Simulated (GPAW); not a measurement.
# TiTe (Fm-3m) in GPAW: convergence with k mesh

Aim: find how far k mesh must go before the results for TiTe settle, at PBE. This setting moves, with any that are tied to it; all else stays.

Everything below comes from runs of GPAW 26.7.0. Logs are shortened: lines on timing, memory, paths and dates and some standing lists are left out, and cuts for length are marked. The log counts tension as positive stress, the text compression.

## (1) The structure

It takes space group Fm-3m (No. 225, cubic). The conventional cell has a = 6.100 Å, b = 6.100 Å, c = 6.100 Å, α = 90.00°, β = 90.00°, γ = 90.00°. Around Ti (site symmetry m-3m) lie 6 Te at 3.05 Å. Te (site symmetry m-3m) is surrounded by 6 Ti at 3.05 Å.

The cell comes from a database or a generator and needn't be the stable form of this composition.

## (2) With k mesh 2 × 2 × 2

run.py

```python
from ase import Atoms
from ase.dft.bandgap import bandgap
from ase.io import write
from ase.units import GPa
from gpaw import GPAW, PW

atoms = Atoms(['Ti', 'Te'],
              cell=[[0.0, 3.05006681, 3.05006681],
                    [3.05006681, 0.0, 3.05006681],
                    [3.05006681, 3.05006681, 0.0]],
              scaled_positions=[[0.5, 0.5, 0.5],
                                [0.0, 0.0, 0.0]],
              pbc=True)

calc = GPAW(mode=PW(600),
            xc='PBE',
            kpts={'size': (2, 2, 2), 'gamma': True},
            occupations={'name': 'fermi-dirac', 'width': 0.05},
            setups={'Te': '16'},
            nbands=-10,
            convergence={'density': 1e-05, 'energy': 1e-05},
            maxiter=100,
            txt='gpaw.txt')
atoms.calc = calc
energy = atoms.get_potential_energy()
forces = atoms.get_forces()
stress = atoms.get_stress()
calc.write('gs.gpw')
write('result.traj', atoms)
print(f'Energy: {energy:.6f} eV')
print('Forces (eV/A):')
print(forces.round(4))
print('Stress (GPa):', (stress / GPa).round(3))
print('Fermi level:', round(calc.get_fermi_level(), 4), 'eV')
print(f'Gap: {bandgap(calc)[0]:.4f} eV, direct: {bandgap(calc, direct=True)[0]:.4f} eV')
```

Potentials or basis: GPAW PAW data sets (gpaw-data 1.2.1), other valence, pw.

Started as:

```console
$ OMP_NUM_THREADS=1 python run.py
```

Run time: 5.1 s. Hardware: 1 thread of Arm Neoverse V1, shared host; peak memory 0.15 GiB.

What came out:

```
Free energy            : -9.7050 eV
Pressure               : -11.6 GPa
Band gap on the k mesh : none (metal or under the smearing width)
```

## (3) With k mesh 3 × 3 × 3

Changes to run.py since step 2:

```diff
@@ -16,3 +16,3 @@
             xc='PBE',
-            kpts={'size': (2, 2, 2), 'gamma': True},
+            kpts={'size': (3, 3, 3), 'gamma': True},
             occupations={'name': 'fermi-dirac', 'width': 0.05},
```

Potentials or basis: GPAW PAW data sets (gpaw-data 1.2.1), other valence, pw.

Started as:

```console
$ OMP_NUM_THREADS=1 python run.py
```

Wall time 5.9 s (1 thread of Arm Neoverse V1, shared host); peak memory 0.15 GiB.

Results:

- Free energy: -10.0038 eV
- Pressure: -12.0 GPa
- Band gap on the k mesh: none (metal or under the smearing width)

## (4) With k mesh 4 × 4 × 4

Changes to run.py since step 3:

```diff
@@ -16,3 +16,3 @@
             xc='PBE',
-            kpts={'size': (3, 3, 3), 'gamma': True},
+            kpts={'size': (4, 4, 4), 'gamma': True},
             occupations={'name': 'fermi-dirac', 'width': 0.05},
```

Started as:

```console
$ OMP_NUM_THREADS=1 python run.py
```

Run time: 8.4 s. Hardware: 1 thread of Arm Neoverse V1, shared host; peak memory 0.16 GiB.

The run converged. Its results:

```yaml
Free_energy: -10.0893 eV
Pressure: -12.5 GPa
Band_gap_on_the_k_mesh: none (metal or under the smearing width)
```

## (5) With k mesh 5 × 5 × 5

Changes to run.py since step 4:

```diff
@@ -16,3 +16,3 @@
             xc='PBE',
-            kpts={'size': (4, 4, 4), 'gamma': True},
+            kpts={'size': (5, 5, 5), 'gamma': True},
             occupations={'name': 'fermi-dirac', 'width': 0.05},
```

Started as:

```console
$ OMP_NUM_THREADS=1 python run.py
```

It took 10 s on 1 thread of Arm Neoverse V1, shared host; peak memory 0.16 GiB.

The run converged. Its results:

| Item | Value |
| --- | --- |
| Free energy | -10.0630 eV |
| Pressure | -12.4 GPa |
| Band gap on the k mesh | none (metal or under the smearing width) |

## (6) With k mesh 6 × 6 × 6

Changes to run.py since step 5:

```diff
@@ -16,3 +16,3 @@
             xc='PBE',
-            kpts={'size': (5, 5, 5), 'gamma': True},
+            kpts={'size': (6, 6, 6), 'gamma': True},
             occupations={'name': 'fermi-dirac', 'width': 0.05},
```

Potentials or basis: GPAW PAW data sets (gpaw-data 1.2.1), other valence, pw.

Started as:

```console
$ OMP_NUM_THREADS=1 python run.py
```

It took 14 s on 1 thread of Arm Neoverse V1, shared host; peak memory 0.16 GiB.

The run converged. Its results:

- Free energy: -10.0408 eV
- Pressure: -12.2 GPa
- Band gap on the k mesh: none (metal or under the smearing width)

## (7) With k mesh 7 × 7 × 7

Changes to run.py since step 6:

```diff
@@ -16,3 +16,3 @@
             xc='PBE',
-            kpts={'size': (6, 6, 6), 'gamma': True},
+            kpts={'size': (7, 7, 7), 'gamma': True},
             occupations={'name': 'fermi-dirac', 'width': 0.05},
```

Started as:

```console
$ OMP_NUM_THREADS=1 python run.py
```

It took 17 s on 1 thread of Arm Neoverse V1, shared host; peak memory 0.17 GiB.

It converged, with:

```
Free energy            : -10.0464 eV
Pressure               : -12.3 GPa
Band gap on the k mesh : none (metal or under the smearing width)
```

## (8) With k mesh 8 × 8 × 8

Changes to run.py since step 7:

```diff
@@ -16,3 +16,3 @@
             xc='PBE',
-            kpts={'size': (7, 7, 7), 'gamma': True},
+            kpts={'size': (8, 8, 8), 'gamma': True},
             occupations={'name': 'fermi-dirac', 'width': 0.05},
```

Started as:

```console
$ OMP_NUM_THREADS=1 python run.py
```

Run time: 24 s. Hardware: 1 thread of Arm Neoverse V1, shared host; peak memory 0.18 GiB.

The run converged. Its results:

* Free energy: -10.0461 eV
* Pressure: -12.3 GPa
* Band gap on the k mesh: none (metal or under the smearing width)

## (9) With k mesh 10 × 10 × 10

Changes to run.py since step 8:

```diff
@@ -16,3 +16,3 @@
             xc='PBE',
-            kpts={'size': (8, 8, 8), 'gamma': True},
+            kpts={'size': (10, 10, 10), 'gamma': True},
             occupations={'name': 'fermi-dirac', 'width': 0.05},
```

Potentials or basis: GPAW PAW data sets (gpaw-data 1.2.1), other valence, pw.

Started as:

```console
$ OMP_NUM_THREADS=1 python run.py
```

gpaw.txt:

```text
__  _  _
 | _ |_)|_||  |
 |__||  | ||/\| - 26.7.0

Input parameters:
  mode=PW(ecut=600.0),
  convergence={'density': 1e-05, 'energy': 1e-05},
  kpts=MonkhorstPack(size=(10, 10, 10), gamma=True),
  maxiter=100,
  nbands=-10,
  occupations=Occupations(name='fermi-dirac', width=0.05),
  setups={'Te': '16'},
  xc=XC(name='PBE')

Diagonalizing LCAO Hamiltonian
Converting LCAO to pw mode

                Ti

       Te

Atoms  # Å, Bohr magnetons
|   | symbol |        x |        y |        z |    initial magnetic moments |
|---|--------|----------|----------|----------|-----------------------------|
| 0 |     Ti | 3.050067 | 3.050067 | 3.050067 | ( 0.0000,  0.0000,  0.0000) |
| 1 |     Te | 0.000000 | 0.000000 | 0.000000 | ( 0.0000,  0.0000,  0.0000) |

Unit cell  # Å
| periodic |        x |        y |        z |  lengths |    angles |
|----------|----------|----------|----------|----------|-----------|
|      yes | 0.000000 | 3.050067 | 3.050067 | 4.313446 | 60.000000 |
|      yes | 3.050067 | 0.000000 | 3.050067 | 4.313446 | 60.000000 |
|      yes | 3.050067 | 3.050067 | 0.000000 | 4.313446 | 60.000000 |

Number of symmetries: 48
Symmetry operations  # r_c * U_cc + t_c -> r_c
|    | kind |            matrix            |
|----|------|------------------------------|
|  0 |  σ   |  1, 0, 0,  1, 0,-1,  1,-1, 0 |
|  1 |  C2  |  1, 0, 0,  1,-1, 0,  1, 0,-1 |
|  2 |  E   |  1, 0, 0,  0, 1, 0,  0, 0, 1 |
|  3 |  σ   |  1, 0, 0,  0, 0, 1,  0, 1, 0 |
|  4 |  C4  |  1, 0,-1,  1, 0, 0,  1,-1, 0 |
|  5 |  S6  |  1, 0,-1,  1,-1, 0,  1, 0, 0 |
|  6 |  σ   |  1, 0,-1,  0, 1,-1,  0, 0,-1 |
|  7 |  C3  |  1, 0,-1,  0, 0,-1,  0, 1,-1 |
|  8 |  S6  |  1,-1, 0,  1, 0, 0,  1, 0,-1 |
|  9 |  C4  |  1,-1, 0,  1, 0,-1,  1, 0, 0 |
| 10 |  C3  |  1,-1, 0,  0,-1, 1,  0,-1, 0 |
| 11 |  σ   |  1,-1, 0,  0,-1, 0,  0,-1, 1 |
| 12 |  σ   |  0, 1, 0,  1, 0, 0,  0, 0, 1 |
| 13 |  C4  |  0, 1, 0,  0, 1,-1, -1, 1, 0 |
| 14 |  C3  |  0, 1, 0,  0, 0, 1,  1, 0, 0 |
| 15 |  S6  |  0, 1, 0, -1, 1, 0,  0, 1,-1 |
| 16 |  C2  |  0, 1,-1,  1, 0,-1,  0, 0,-1 |
| 17 |  σ   |  0, 1,-1,  0, 1, 0, -1, 1, 0 |
| 18 |  S4  |  0, 1,-1,  0, 0,-1,  1, 0,-1 |
| 19 |  C4  |  0, 1,-1, -1, 1, 0,  0, 1, 0 |
| 20 |  C3  |  0, 0, 1,  1, 0, 0,  0, 1, 0 |
| 21 |  σ   |  0, 0, 1,  0, 1, 0,  1, 0, 0 |
| 22 |  S6  |  0, 0, 1,  0,-1, 1, -1, 0, 1 |
| 23 |  C4  |  0, 0, 1, -1, 0, 1,  0,-1, 1 |
| 24 |  S4  |  0, 0,-1,  1, 0,-1,  0, 1,-1 |
| 25 |  C3  |  0, 0,-1,  0, 1,-1,  1, 0,-1 |
| 26 |  C2  |  0, 0,-1,  0,-1, 0, -1, 0, 0 |
| 27 |  S6  |  0, 0,-1, -1, 0, 0,  0,-1, 0 |
| 28 |  S4  |  0,-1, 1,  1,-1, 0,  0,-1, 0 |
| 29 |  C4  |  0,-1, 1,  0, 0, 1, -1, 0, 1 |
| 30 |  C2  |  0,-1, 1,  0,-1, 0,  1,-1, 0 |
| 31 |  σ   |  0,-1, 1, -1, 0, 1,  0, 0, 1 |
| 32 |  C3  |  0,-1, 0,  1,-1, 0,  0,-1, 1 |
| 33 |  S6  |  0,-1, 0,  0, 0,-1, -1, 0, 0 |
| 34 |  S4  |  0,-1, 0,  0,-1, 1,  1,-1, 0 |
| 35 |  C2  |  0,-1, 0, -1, 0, 0,  0, 0,-1 |
| 36 |  C2  | -1, 1, 0,  0, 1, 0,  0, 1,-1 |
| 37 |  S6  | -1, 1, 0,  0, 1,-1,  0, 1, 0 |
| 38 |  S4  | -1, 1, 0, -1, 0, 1, -1, 0, 0 |
| 39 |  C3  | -1, 1, 0, -1, 0, 0, -1, 0, 1 |
| 40 |  S6  | -1, 0, 1,  0, 0, 1,  0,-1, 1 |
| 41 |  C2  | -1, 0, 1,  0,-1, 1,  0, 0, 1 |
| 42 |  C3  | -1, 0, 1, -1, 1, 0, -1, 0, 0 |
| 43 |  S4  | -1, 0, 1, -1, 0, 0, -1, 1, 0 |
| 44 |  C2  | -1, 0, 0,  0, 0,-1,  0,-1, 0 |
| 45 |  i   | -1, 0, 0,  0,-1, 0,  0, 0,-1 |
| 46 |  σ   | -1, 0, 0, -1, 1, 0, -1, 0, 1 |
| 47 |  C2  | -1, 0, 0, -1, 0, 1, -1, 1, 0 |

BZ-sampling:
  Number of BZ points: 1000
  Number of IBZ points: 47

  Monkhorst-Pack size: [10, 10, 10]
  Monkhorst-Pack shift: [0.05, 0.05, 0.05]

K-points  # in reciprocal-cell coordinates
|     |                                coordinates |     weight |
|-----|--------------------------------------------|------------|
|   0 | (  0.00000000,   0.00000000,   0.00000000) | 0.00100000 |
|   1 | (  0.10000000,   0.10000000,   0.00000000) | 0.00600000 |
|   2 | (  0.10000000,   0.10000000,   0.10000000) | 0.00800000 |
|   3 | (  0.20000000,   0.10000000,   0.10000000) | 0.01200000 |
|   4 | (  0.20000000,   0.20000000,   0.00000000) | 0.00600000 |
|   5 | (  0.20000000,   0.20000000,   0.10000000) | 0.02400000 |
|   6 | (  0.20000000,   0.20000000,   0.20000000) | 0.00800000 |
|   7 | (  0.30000000,   0.20000000,   0.10000000) | 0.02400000 |
|   8 | (  0.30000000,   0.20000000,   0.20000000) | 0.02400000 |
|   9 | (  0.30000000,   0.30000000,   0.00000000) | 0.00600000 |
| ... |                                            |            |
|  46 | (  0.50000000,   0.50000000,   0.50000000) | 0.00400000 |

Plane wave coefficients: 1917
Cutoff: 600.0 eV

Spin-components: 1 (collinear spins)
Bands:           24
Projectors:      12
Spin-degeneracy: 2
Datatype:        complex128

Parallelization:
  kpt:    1
  domain: 1
  band:   1

Density:
  Valence electrons: 28.0
  Components: 1
  Grid points: [25 25 25]
  Charge: 0.0  # |e|

Potential:
  Grid points: [25 25 25]

species:
  Ti:
    name:    Titanium
    Z:       22.0
    valence: 12
    core:    10
    charge:  0.0  # [|e|]
    compensation charges:
      type: gauss
      rc: 0.38  # [Å]
      lmax: 2
    cutoffs:
      filter: 2.23  # [Å]
      core: 1.02  # [Å]
    projectors
    | kind |    occ | energy [eV] | rcut [Å] |
    |------|--------|-------------|----------|
    |   3s |  2.000 |     -62.623 |    1.270 |
    |   4s |  2.000 |      -4.466 |    1.270 |
    |   3p |  6.000 |     -38.862 |    1.058 |
    |   4p |  0.000 |      -1.466 |    1.058 |
    |   3d |  2.000 |      -4.258 |    1.058 |
    |    d |        |      22.953 |    1.058 |

    Using partial waves for Ti as LCAO basis

  Te:
    name:    Tellurium
    Z:       52.0
    valence: 16
    core:    36
    charge:  0.0  # [|e|]
    compensation charges:
      type: gauss
      rc: 0.37  # [Å]
      lmax: 2
    cutoffs:
      filter: 2.06  # [Å]
      core: 2.12  # [Å]
    projectors
    | kind |    occ | energy [eV] | rcut [Å] |
    |------|--------|-------------|----------|
    |   5s |  2.000 |     -15.088 |    1.164 |
    |   5p |  4.000 |      -5.955 |    1.164 |
    |   4d | 10.000 |     -41.660 |    1.164 |
    |    s |        |      12.123 |    1.164 |
    |    p |        |      21.256 |    1.164 |
    |    d |        |     -14.449 |    1.164 |

    Using partial waves for Te as LCAO basis

Reference energy: -208014.697719  # eV

eigensolver:
  PPCG
  Converge bands: occupied
  niter=2

density mixing:
  MSR1-Mixer
  Pratt-step length: 0.05
  Maximum mixing coefficient: 0.75
  Old densities: 10
  SVD Regularization: 0.005
  Good broyden scale: 1.0
  Trust region scale: 1.0
  Backstep threshold: 4.0
  History deletion threshold: 6.0
  Fourier metric: weight=20.0, sigma=0.015

occupation numbers:
  Fermi-Dirac:
    width: 0.0500  # eV

poisson solver:
  ecut: 4800.0  # eV

xc functional:
  name: PBE with 2 nearest neighbor stencil

convergence criteria:
- Maximum integral of absolute [dens]ity change: 1e-05 electrons / valence electron
- Maximum [total energy] change in last 3 cyles: 1e-05 eV / valence electron
- Maximum integral of absolute [eigenst]ate change: 4e-08 eV^2 / valence electron
maximum number of iterations: 100

SCF iterations
|iter     | |      energy | eigst |  dens |
|---------|-|-------------|-------|-------|
|iter:   1| |  -10.002667 | -0.10 |       |
|iter:   2| |  -10.004751 | -2.83 | -1.72 |
|iter:   3| |  -10.018761 | -2.84 | -1.75 |
|iter:   4| |  -10.024305 | -3.36 | -2.13 |
|iter:   5| |  -10.024567 | -4.36 | -2.74 |
|iter:   6| |  -10.024618 | -5.57 | -3.32 |
|iter:   7| |  -10.024615c| -6.07 | -3.54 |
|iter:   8| |  -10.024614c| -7.94c| -4.68 |
|iter:   9| |  -10.024613c| -8.47c| -5.32c|

Converged in 9 steps
Energy contributions relative to reference atoms: (reference = -208014.697719)

Energy contributions:
  Kinetic:          -3.118864
  Coulomb:           1.813680
  Zero:             -0.073405
  External:          0.000000
  Xc:               -8.625543
  Entropy:          -0.040962
  Spinorbit:         0.000000
  ----------------------------
  Free energy:     -10.045094
  Extrapolated:    -10.024613

dipole moment: (-25.060344, -25.060344, -25.060344)  # |e|*Ang

Fermi level: 6.533
Eigenvalues  # (at kpt = [0.000, 0.000, 0.000])
| band index |      eig [eV] | occ [0-2] |
|------------|---------------|-----------|
|          0 |       -51.422 |     2.000 |
|        ... |               |           |
|         10 |         5.090 |     2.000 |
|         11 |         5.090 |     2.000 |
|         12 |         5.090 |     2.000 |
|         13 |         6.066 |     2.000 |
|         14 |         6.066 |     2.000 |
|         15 |         6.066 |     2.000 |
|         16 |         6.180 |     1.998 |
|         17 |         6.180 |     1.998 |
|         18 |         8.054 |     0.000 |
|         19 |        13.640 |     0.000 |
|         20 |        13.732 |     0.000 |
|         21 |        13.732 |     0.000 |
|         22 |        13.732 |     0.000 |
|         23 |        15.472 |     0.000 |

No gap
No difference between direct/indirect transitions

Forces  # eV/Ang
|       x |       y |        z |
|---------|---------|----------|
| 0.00000 | 0.00000 | -0.00000 |  # Ti   0
| 0.00000 | 0.00000 |  0.00000 |  # Te   1

Stress tensor  # eV/Ang^3
|        x |         y |         z |
|----------|-----------|-----------|
| 0.076345 |  0.000000 |  0.000000 |
| 0.000000 |  0.076345 | -0.000000 |
| 0.000000 | -0.000000 |  0.076345 |

# Writing to gs.gpw (mode='')
```

Wall time 37 s (1 thread of Arm Neoverse V1, shared host); peak memory 0.2 GiB.

What came out:

```
Free energy            : -10.0451 eV
Pressure               : -12.2 GPa
Band gap on the k mesh : none (metal or under the smearing width)
```

## (10) Summary

```
      k mesh  energy less the tightest run, at zero smearing (meV/atom)  pressure (GPa)  SCF cycles  CPU time (s)  peak memory (GiB)
   2 × 2 × 2                                                     162.67          -11.59          10           5.1               0.15
   3 × 3 × 3                                                      23.00          -12.00          10           5.9               0.15
   4 × 4 × 4                                                     -23.68          -12.50           9           8.4               0.16
   5 × 5 × 5                                                     -12.06          -12.39           9            10               0.16
   6 × 6 × 6                                                       3.02          -12.24           9            14               0.16
   7 × 7 × 7                                                      -0.66          -12.29           9            17               0.17
   8 × 8 × 8                                                      -0.81          -12.25           9            24               0.18
10 × 10 × 10                                                       0.00          -12.23           9            37                0.2
```

Against the tightest run, the energy stays within 1 meV/atom from 7 × 7 × 7 on; the pressure stays within 0.1 GPa from 6 × 6 × 6 on. Meshes of other sizes hit other points, so gaps and Fermi surfaces needn't settle smoothly. The tightest run that finished is the yardstick and may itself not be fully converged.
